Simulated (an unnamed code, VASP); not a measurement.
## Two plane-wave programs on CuO

Contents of INCAR:

```
  PREC = Accurate
  ENCUT = 520
  EDIFF = 1E-6
  ISMEAR = -1
  SIGMA = 0.05
  LREAL = False
  LASPH = True
  NELM = 100
  ALGO = Normal
  ISIF = 2
  LWAVE = False
  LCHARG = True
  GGA = PE
  LELF = True
  LVHAR = True
  NBANDS = 16
```

KPOINTS

```
Automatic mesh
0
Gamma
  9 9 9
```

POSCAR

```
CuO
1.0
    2.5525506100      0.0000000000      0.0000000000
    0.0000000000      2.5525506100      0.0000000000
    0.0000000000      0.0000000000      2.5780761161
Cu O
1 1
Direct
    0.0000000000      0.0000000000      0.0000000000
    0.5000000000      0.5000000000      0.5000000000
```

input.yaml

```yaml
crystal:
  lattice:
    - [2.55255061, 0.0, 0.0]
    - [0.0, 2.55255061, 0.0]
    - [0.0, 0.0, 2.5780761161]
  atoms:
    - { symbol: Cu, position: [0.0, 0.0, 0.0] }
    - { symbol: O, position: [0.5, 0.5, 0.5] }
hamiltonian:
  xc: pbe
  pseudopotentials: { kind: paw }
kpoints:
  mp_grid: { grid: [9, 9, 9] }
  band_path:
    path:
      - [[0.0, 0.0, 0.0], [0.0, 0.5, 0.0], [0.5, 0.5, 0.0], [0.0, 0.0, 0.0], [0.0, 0.0, 0.5], [0.0, 0.5, 0.5], [0.5, 0.5, 0.5], [0.0, 0.0, 0.5]]
      - [[0.0, 0.5, 0.0], [0.0, 0.5, 0.5]]
      - [[0.5, 0.5, 0.0], [0.5, 0.5, 0.5]]
    npoints: 14
scf:
  occupations: { method: fermi_dirac, width: 0.05 }
  n_extra_bands: 6
output:
  forces: true
  stress: true
  eigenvalues: true
  fatbands: true
```

Measurements of this composition are mostly on another form, of space group No. 15.

Alike in both runs: functional PBE; k mesh 9 × 9 × 9; occupations fermi-dirac, width 0.05 eV; no spin polarisation.

|  | VASP | unnamed code |
| --- | --- | --- |
| version | VASP 6.6.1 | unnamed code |
| potentials or method | VASP PAW PBE potentials, release 64 (Cu, O) | unnamed-code PAW |
| plane-wave cutoff (eV) | 520 | 420 |
| valence electrons in the cell | 17 | 25 |
| task | single point | band structure |

VASP gave:

```
gap on the k mesh at the Fermi level (eV)       : none
pressure (GPa)                                  : 18.5
largest component of the traceless stress (GPa) : 2.08
```

Q: What did the unnamed code give for the same quantities?

A: gap on the k mesh at the Fermi level (eV): none; pressure (GPa): 18.3; largest component of the traceless stress (GPa): 2.09.

A gap of «none» marks a metal or a gap that the smearing closes. With one functional, cell and mesh, what is left measures potentials, basis and numerics. The two sets of potentials don't hold the same shells in valence.

Caveats: an odd number of electrons without spin polarisation forces a metal; a magnetic or distorted state may lie lower; the run has no spin polarisation; semilocal functionals often make such compounds metallic where correlation or magnetic order opens a gap, which also shifts bond lengths; so large a pressure means that the cell lies far from this level's equilibrium, or that cutoff or potentials fall short (VASP); the pressure holds a Pulay correction of +0.8 GPa for the finite cutoff (unnamed code).

Run times:

- unnamed code: 1.8 s of wall time on 2 threads of an Arm Neoverse V1, started by `dft run input.yaml --threads 2 --pin off --max-ram 5632MiB --backend cpu --events-out ev --progress --plain --runs-dir out`.

Each time is that of a single run on a shared host, so it is rough. A time includes anything else that the run computed. The unnamed code was a development build. These times show the scale of the cost.
